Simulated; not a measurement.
# NiTe2: a single-point run

The task is a single-point run on NiTe2. The structure is shown as the input types it. The cell is built on a prototype (fluorite) and needn't be the phase found in nature.

Program: an electronic-structure code. Level of theory: density functional or hybrid calculation with the settings of its input, plane waves (as first typed). These are calculated values, not measurements.

1 further run of the same task is left out (it didn't finish).

## Step 1: The starting structure

The structure is cubic, space group Fm-3m (No. 225). The conventional cell has a = 6.545 Å, b = 6.545 Å, c = 6.545 Å, α = 90.00°, β = 90.00°, γ = 90.00°. Around Ni (site symmetry m-3m) lie 8 Te at 2.83 Å. Te (site symmetry -43m) has 4 Ni at 2.83 Å as nearest neighbours.

Structure file:

```
Ni Te
1.0
     0.00000    3.27272    3.27272
     3.27272    0.00000    3.27272
     3.27272    3.27272    0.00000
Ni Te
1 2
Direct
  0.00000 0.00000 0.00000
  0.25000 0.25000 0.25000
  0.75000 0.75000 0.75000
```

## Step 2: Running it

File input.yaml:

```yaml
crystal:
  lattice:
    - [0.0, 3.2727162563, 3.2727162563]
    - [3.2727162563, 0.0, 3.2727162563]
    - [3.2727162563, 3.2727162563, 0.0]
  atoms:
    - { symbol: Ni, position: [0.0, 0.0, 0.0] }
    - { symbol: Te, position: [0.25, 0.25, 0.25] }
    - { symbol: Te, position: [0.75, 0.75, 0.75] }
kpoints:
  mp_grid: { grid: [2, 4, 6] }
hamiltonian:
  xc: pbe
scf:
  occupations: { method: fermi_dirac, width: 0.02 }
  n_extra_bands: 4
output:
  forces: true
  stress: true
  eigenvalues: true
```

On the command line:

```sh
$ dft run input.yaml --threads 4 --pin off --max-ram 3686MiB --backend cpu --events-out ev --progress --plain --runs-dir out
```

The program printed, shortened:

```text
Warning: crystal.symmetry: narrowed to the stabiliser of the k-point mesh — unitary ops 48 → 4; excluded 44 operations that carry a point of the 2×4×6 mesh (shift [0, 0, 0]) off the mesh (the run samples exactly the mesh kpoints.mp_grid names, as under crystal.symmetry.detect: false, and [...]
Warning: RAYON_NUM_THREADS=4 ignored (pool sized by the plan → 4); use --threads N
scf.n_extra_bands = 4 over 25 filled bands (N_el = 50.0): the run solves 29 bands
[...]
Pseudopotentials: kind: paw
Pseudopotential: Ni, paw, valence charge 18, recommended cutoff 420 eV (normal), Ni.paw
Pseudopotential: Te, paw, valence charge 16, recommended cutoff 420 eV (normal), Te.paw
Functional definition: PBE
[...]
Crystal: 3 atoms, lattice volume = 70.106 Å³
Basis set: ecut = 420 eV, 1363 PW (Γ), exchange–correlation on 64×64×64 points (8 copies of the dense FFT grid, shifted against one another)
Bands: 29, of which v1, the nominal top of the filled ones, is band 25 counted from 1 (24 counted from 0)
Symmetry: 4 space group operations
k-points: 21 of 48
[...]
SCF iter   1: F=—  HF=-19799.268766 eV  |F-HF|=—  |Δ(HF+E_count)|=         —  Δρ=3.70e-3  dr2=3.21e-3  ethr=1.77e-3  ⟨swp⟩=6.1  Hψ=2556  notcnv=0
[...]
SCF iter  10: F=-19799.267922 eV  HF=-19799.267922 eV  |F-HF|=1.12e-9  |Δ(HF+E_count)|=   1.51e-8  Δρ=2.94e-6  dr2=3.67e-9  ethr=2.00e-10  ⟨swp⟩=5.2  Hψ=2074  notcnv=0
[...]
SCF converged after 10 iterations
Free energy (F): -19799.267922 eV
[...]
E sigma→0 (E₀):  -19799.263671 eV
Entropy (-TS):   -0.008502 eV (-2.834 meV/atom)
Fermi energy:    12.253938 eV
[...]
--- Forces (eV/Å), atoms counted from 1 ---
  atom   1  Ni     0.00000000     0.00000000     0.00000000
  atom   2  Te    -0.08456881    -0.01336552     0.01336552
  atom   3  Te     0.08456881     0.01336552    -0.01336552
[...]
--- Stress (GPa, compression-positive) ---
        0.623938      -0.274295       0.274295
       -0.274295       0.207512       2.208052
        0.274295       2.208052       0.207512
  P = ⅓ Tr σ = 0.3463 GPa (3.463 kbar)
--- Band table (eV; the first three rows and the last of 21) ---
[...]
```

It took 2 s on 4 threads of Arm Neoverse N1, shared host; peak memory 0.39 GiB.

## Step 3: Can this be trusted?

The program finished normally, with warnings (symmetry narrowed by mesh). Its log warns: «crystal.symmetry: narrowed to the stabiliser of the k-point mesh — unitary ops 48 → 4; excluded 44 operations that carry a point of the 2×4×6 mesh (shift [0, 0 ...»

Look at the input: kpoints.mp_grid.grid is [2, 4, 6]. The mesh doesn't respect the lattice's symmetry: fewer operations survive, and spurious anisotropy appears.

Run again and compare: set kpoints.mp_grid.grid to [6, 6, 6].

## Step 4: A check with that setting changed

input.yaml, as its differences from that of step 2:

```diff
@@ -10,3 +10,3 @@
 kpoints:
-  mp_grid: { grid: [2, 4, 6] }
+  mp_grid: { grid: [6, 6, 6] }
 hamiltonian:
```

On the command line:

```sh
$ dft run input.yaml --threads 4 --pin off --max-ram 3686MiB --backend cpu --events-out ev --progress --plain --runs-dir out
```

From the output:

```text
[...]
Basis set: ecut = 420 eV, 1363 PW (Γ), exchange–correlation on 64×64×64 points (8 copies of the dense FFT grid, shifted against one another)
[...]
k-points: 16 of 216
[...]
SCF iter   1: F=—  HF=-19799.229634 eV  |F-HF|=—  |Δ(HF+E_count)|=         —  Δρ=4.87e-3  dr2=1.51e-2  ethr=1.77e-3  ⟨swp⟩=6.1  Hψ=1929  notcnv=0
preconditioner: auto → LDOS  [insulator: Δε(μ)=0.058 eV  Ē_g=6.841 eV  σ=0.020 eV  W_gap=0.51  n_scr=14 (ndim 8)  ℏωp=20.8 eV  f_vac=0.041  D(μ)=3.93/eV (n_scr^D=50)  ε∞_Penn≈10.2  β→1.0]
SCF iter   2: F=—  HF=-19799.228853 eV  |F-HF|=—  |Δ(HF+E_count)|=   7.80e-4  Δρ=1.58e-3  dr2=2.40e-3  ethr=3.01e-5  ⟨swp⟩=2.0  Hψ=789  notcnv=0  defer=3
[...]
SCF iter   6: F=—  HF=-19799.228775 eV  |F-HF|=—  |Δ(HF+E_count)|=   2.89e-6  Δρ=8.98e-5  dr2=4.68e-6  ethr=6.20e-8  ⟨swp⟩=1.0  Hψ=461  notcnv=0  defer=3
SCF iter   7: F=-19799.228775 eV  HF=-19799.228775 eV  |F-HF|=4.21e-8  |Δ(HF+E_count)|=   2.26e-7  Δρ=9.15e-6  dr2=6.11e-8  ethr=2.00e-10  ⟨swp⟩=4.8  Hψ=1982  notcnv=0
[...]
SCF converged after 7 iterations
Free energy (F): -19799.228775 eV
[...]
E sigma→0 (E₀):  -19799.226158 eV
[...]
Fermi energy:    12.348253 eV
[...]
  P = ⅓ Tr σ = 0.7587 GPa (7.587 kbar)
[...]
```

Run time: 1.4 s. Hardware: 4 threads of Arm Neoverse N1, shared host; peak memory 0.37 GiB.

| run | ending | energy change | pressure (GPa) | gap (eV) | force (eV/Å) | cycles | time |
| --- | --- | --- | --- | --- | --- | --- | --- |
| first try | converged | -13.0 meV/atom | 0.3 | 0.00 | 0.09 | 10 | 2 s |
| second try | converged | 0 | 0.8 | 0.00 | 0.00 | 7 | 1.4 s |

## Step 5: Results

| quantity | value |
| --- | --- |
| first try | converged, 10 SCF cycles |
| fault in the input | uneven k-mesh |
| second try | converged, 7 SCF cycles |
| energy (zero set by the potentials) | -19799.2288 eV |
| pressure | 0.76 GPa |
| gap on the mesh | none (metal on this mesh) |
| largest force | 0.000 eV/Å |

What this shows: Both runs converge, but the first lies -13.0 meV/atom from the second; on mending, the pressure goes from 0.3 to 0.8 GPa, the largest force goes from 0.09 to 0.00 eV/Å. The second, on usual settings, is the one to trust of the two, though its own convergence isn't tested here. The reference leaves spin out although Ni can carry a moment, so its state need not be the lowest.
